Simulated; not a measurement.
An input:

```yaml
crystal:
  lattice:
    - [2.975997507, 0.0, 0.0]
    - [-1.4879987535, 2.5772894427, 0.0]
    - [0.0, 0.0, 9.6994351147]
  atoms:
    - { symbol: Li, position: [1.0, 0.0, 0.0] }
    - { symbol: Li, position: [0.0, 0.0, 0.5] }
    - { symbol: Li, position: [0.3333333333, 0.6666666667, 0.25] }
    - { symbol: Li, position: [0.6666666667, 0.3333333333, 0.75] }
hamiltonian:
  xc: revpbe
  pseudopotentials:
    kind: paw
    paw:
      Li: "pseudopotentials/Li.paw"
basis:
  ecutwfc: 420
  fft_grid_basis: typed
kpoints:
  mp_grid: { grid: [13, 13, 4], shift: [0, 0, 0] }
magnetization:
  spin_polarized: false
scf:
  occupations: { method: fermi_dirac, width: 0.1 }
  lower_state_search: "off"
output:
  stress: true
```

Output

```
Engine: dft, aarch64-unknown-linux-gnu
Pseudopotentials: kind: paw
Pseudopotential: Li, paw, valence charge 3, recommended cutoff 420 eV (normal) 
Functional definition: revPBE
  parameter kappa = 1.245
  parameter beta = 0.06672455060314922
  exchange = pbe_x(kappa = kappa, mu = beta*pi^2/3)
  correlation = pbe_c(beta = beta)
Crystal: 4 atoms, lattice volume = 74.395 Å³
Basis set: ecut = 420 eV, 1401 PW (Γ)
Bands: 10, of which v1, the nominal top of the filled ones, is band 6 counted from 1 (5 counted from 0)
Symmetry: 24 space group operations
Space group: P63/mmc (ITA 194), of the structure as read, at distance tolerance 4.2e-5 Å
k-points: 63 of 676
Non-local potential: Li, projectors of the file, l = 0: 3, l = 1: 2, l = 2: 1
PAW form: soft (Blöchl's): semilocal exchange-correlation on the pseudo side does not see the compensation charge
PAW one-centre angular grid: Li, 110 points (default); XC on 64 Gauss nodes
Initial density: superposition of atomic densities (neutral atoms: chi_scale 0, normalization atom), corrected by the library's trained network
Initial wavefunctions: pseudopotential atomic-orbital guess
Functional: x = revpbe(κ = 1.245, μ = 0.2195149727645171), c = pbe(β = 0.06672455060314922)
SCF iter   1: F=—  HF=-821.011175 eV  |F-HF|=—  |Δ(HF+E_count)|=         —  Δρ=1.27e-3  dr2=4.22e-4  ethr=1.77e-3  ⟨swp⟩=4.1  Hψ=3473  notcnv=0
SCF iter   2: F=—  HF=-821.010115 eV  |F-HF|=—  |Δ(HF+E_count)|=   1.06e-3  Δρ=5.97e-4  dr2=1.23e-4  ethr=3.52e-6  ⟨swp⟩=2.0  Hψ=1430  notcnv=0
SCF iter   3: F=—  HF=-821.009995 eV  |F-HF|=—  |Δ(HF+E_count)|=   1.20e-4  Δρ=7.79e-5  dr2=6.65e-6  ethr=1.03e-6  ⟨swp⟩=2.0  Hψ=1020  notcnv=0
SCF iter   4: F=—  HF=-821.009995 eV  |F-HF|=—  |Δ(HF+E_count)|=   6.33e-7  Δρ=3.50e-5  dr2=9.37e-7  ethr=5.54e-8  ⟨swp⟩=1.9  Hψ=727  notcnv=0
SCF iter   5: F=—  HF=-821.009995 eV  |F-HF|=—  |Δ(HF+E_count)|=   4.28e-7  Δρ=1.35e-5  dr2=1.40e-7  ethr=7.81e-9  ⟨swp⟩=1.0  Hψ=630  notcnv=0
SCF iter   6: F=-821.009995 eV  HF=-821.009995 eV  |F-HF|=2.59e-9  |Δ(HF+E_count)|=   7.96e-8  Δρ=2.79e-6  dr2=5.97e-9  ethr=8.33e-10  ⟨swp⟩=3.0  Hψ=1691  notcnv=0
SCF 1 converged in 6 iterations: F = -821.009995 eV  dr2 = 5.97e-9
SCF converged after 6 iterations
Free energy (F): -821.009995 eV
Harris-Foulkes:  -821.009995 eV  (|F-HF|=2.59e-9)
Internal energy: -820.943286 eV  (E = F + TS)
E sigma→0 (E₀):  -820.976641 eV
Entropy (-TS):   -0.066709 eV (-16.677 meV/atom)
Fermi energy:    1.396635 eV
--- Per-component energies (eV) ---
  E_band       = -360.989073
  E_kinetic    = 86.108802
  E_local      = -518.295608  (includes V_loc(G=0)·N_el)
  E_nonlocal   = -132.945212
  E_hartree    = 153.716980
  E_xc         = -41.110372
  E_vxc        = -52.631019  (∫ρ·V_xc dr)
  E_paw        = -85.868665  (= ΣΔE_a)
  E_vpaw       = -50.660051  (= ΣTr[D̂ρ^β])
  E_aug_tail   = 0.000024  (compensation charges beyond the density's cutoff)
  E_ewald      = -282.549235
  E_smearing   = -0.066709  (= −TS)
  E_closure    = -0.000000  (closes the sum)
  Σ components = -821.009995   (vs F -821.009995, Δ=0.00e0)
--- Stress (GPa, compression-positive) ---
        1.994313       0.000000      -0.000000
       -0.000000       1.994313      -0.000000
       -0.000000      -0.000000       2.137047
  P = ⅓ Tr σ = 2.0419 GPa (20.419 kbar)
```

Time and hardware: the revPBE equation of state behind this (4 atoms in its input) took 1.3 s of wall time on 2 threads of Arm Neoverse V1. The host was shared with other jobs. The program was a development build.
